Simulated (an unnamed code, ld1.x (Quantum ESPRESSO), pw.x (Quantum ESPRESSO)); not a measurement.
## Al (Z = 13): does the RRKJ potential hold in the solid?

- Element: aluminium
- Generator: ld1.x (Quantum ESPRESSO) 7.5
- Type: norm-conserving RRKJ (Kleinman–Bylander form)
- Functional: PBEsol
- Relativity: scalar-relativistic
- Frozen core: [Ne]
- Valence charge: 3
- Reference configuration: 3s2 3p1
- Partial waves: 3s (bound): rc 2.30 bohr; 3p (bound): rc 1.80 bohr; 3d channel at 0.35 Ry: rc 2.30 bohr
- Local potential: the d channel
- Core correction: Bessel-smoothed model core, default radius (core density twice the valence density)
- rho0: 0.02

Crystal test: fcc Al in pw.x 7.5, no spin, 14³ k-points, Fermi–Dirac smearing 0.01 Ry, cutoffs 50/200 Ry. The reference is all-electron LAPW (unnamed code) with the same functional, mesh and smearing; V0 and B0 come from Birch–Murnaghan fits to the pressures at five volumes. Errors are pseudo minus all-electron; Δ is the rms difference of the E(V) curves that follow from these fits, minima aligned, over ±6 % about the mean V0. Mesh and smearing are coarse, so the numbers serve the comparison and aren't converged zero-temperature values; the lattice is a test structure that the element need not adopt.

All-electron: a0 = 4.015 Å (V0 = 16.18 Å³/atom), B0 = 81.2 GPa.

Problem. How far does the potential miss the all-electron equation of state?

Solution. mean pressure error (GPa): -0.77; a0 (Å): 4.002; a0 error (%): -0.32; B0 error (%): +0.6; Δ (meV/atom): 2.8.

```csv
V (Å³/atom),P all-electron (GPa),P pseudo (GPa)
15.397,4.49,3.56
15.802,2.01,1.17
16.207,-0.16,-0.91
16.612,-2.03,-2.72
17.017,-3.66,-4.28
```

Problem. At the middle volume, how do free energy and pressure move when the wave cutoff is lowered (ecutrho kept at four times it)?

Solution.

```
cutoff (Ry)  shift of F (meV/atom)  shift of P (GPa)
         22                  +70.8             -1.89
         30                   +9.7             -0.58
         40                   +0.5             -0.00
```

The run at the middle volume (104 k-points, 6 iterations) took about 4.6 s on one core of a shared host (Neoverse-V1, 32 threads, 247 GiB, load 16).
